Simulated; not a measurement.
All numbers below come from an electronic-structure code, DFT PBE, scalar-relativistic, plane waves, PAW. All cells share a 420 eV cutoff and Γ-centred k meshes spaced at most about 0.3 Å⁻¹ (about 0.25 or finer for metals, 2π included). No spin polarisation.

Each guess is relaxed in cell and atoms at zero pressure, on a coarse mesh first where it starts far from rest and then on a converged one. The steps can't lower the symmetry of the start, but it can rise. Energies are static (0 K, no zero-point motion).

Two unrelaxed guesses for Zr₅AlN₆:

A.

```yaml
crystal:
  lattice:
    - [3.36666, 0.00000, 0.00000]
    - [0.00000, 3.36666, 0.00000]
    - [0.00000, 0.00000, 14.28351]
  atoms:
    - { symbol: Zr, position: [0.00000, 0.00000, 0.66667] }
    - { symbol: Zr, position: [0.50000, 0.50000, 0.83333] }
    - { symbol: Zr, position: [0.00000, 0.00000, 0.00000] }
    - { symbol: Zr, position: [0.50000, 0.50000, 0.16667] }
    - { symbol: Zr, position: [0.00000, 0.00000, 0.33333] }
    - { symbol: Al, position: [0.50000, 0.50000, 0.50000] }
    - { symbol: N, position: [0.00000, 0.00000, 0.83333] }
    - { symbol: N, position: [0.50000, 0.50000, 0.00000] }
    - { symbol: N, position: [0.00000, 0.00000, 0.16667] }
    - { symbol: N, position: [0.50000, 0.50000, 0.33333] }
    - { symbol: N, position: [0.00000, 0.00000, 0.50000] }
    - { symbol: N, position: [0.50000, 0.50000, 0.66667] }
```

B.

```yaml
crystal:
  lattice:
    - [5.72836, 0.00000, 0.00000]
    - [-2.86418, 4.96091, 0.00000]
    - [0.00000, 0.00000, 5.69692]
  atoms:
    - { symbol: Zr, position: [0.66667, 0.33333, 0.00000] }
    - { symbol: Zr, position: [0.33333, 0.66667, 0.00000] }
    - { symbol: Zr, position: [0.00000, 0.33333, 0.50000] }
    - { symbol: Zr, position: [0.66667, 0.66667, 0.50000] }
    - { symbol: Zr, position: [0.33333, 0.00000, 0.50000] }
    - { symbol: Al, position: [0.00000, 0.00000, 0.00000] }
    - { symbol: N, position: [0.66667, 0.00000, 0.75000] }
    - { symbol: N, position: [0.33333, 0.33333, 0.75000] }
    - { symbol: N, position: [0.00000, 0.66667, 0.75000] }
    - { symbol: N, position: [0.66667, 0.00000, 0.25000] }
    - { symbol: N, position: [0.33333, 0.33333, 0.25000] }
    - { symbol: N, position: [0.00000, 0.66667, 0.25000] }
```

**Question.** Do they relax into the same structure? If not, which is lower?

**Answer.** No. A ends lower, by 128 meV/atom. A: P4/mmm at 13.5 Å³/atom → P4/mmm at 11.7 Å³/atom; B: P-62m at 13.5 Å³/atom → P-62m at 11.7 Å³/atom. Counting N atoms around Al and Zr (those within 1.25 times the shortest such distance or 1.15 times the sum of covalent radii, 1.27 where that leaves under three; a plus sign parts nearer from farther groups), the end of A has Zr 6, Al 2+4 and the end of B has Zr 6, Al 6. End of A. Conventional cell: a = 3.213 Å, c = 13.570 Å. Zr on a site of symmetry 4mm is surrounded by 6 N at 2.21–2.31 Å, 4 Al at 3.17 Å and 8 Zr at 3.19–3.21 Å; around Al lie 2 N at 2.02 Å, 4 N at 2.27 Å and 8 Zr at 3.17 Å; N on a site of symmetry 4mm is surrounded by 6 Zr at 2.26–2.31 Å; 5 more sites not described. End of B. Conventional cell: a = 5.455 Å, c = 5.447 Å. Zr on a site of symmetry -6 is surrounded by 6 N at 2.28 Å, 3 Al at 3.15 Å and 9 Zr at 3.15–3.28 Å; Al has 6 N at 2.20 Å and 12 Zr at 3.15–3.27 Å; N is surrounded by 1 Al at 2.20 Å and 5 Zr at 2.26–2.35 Å; 1 more site not described.

Ends held by symmetry can be saddle points.
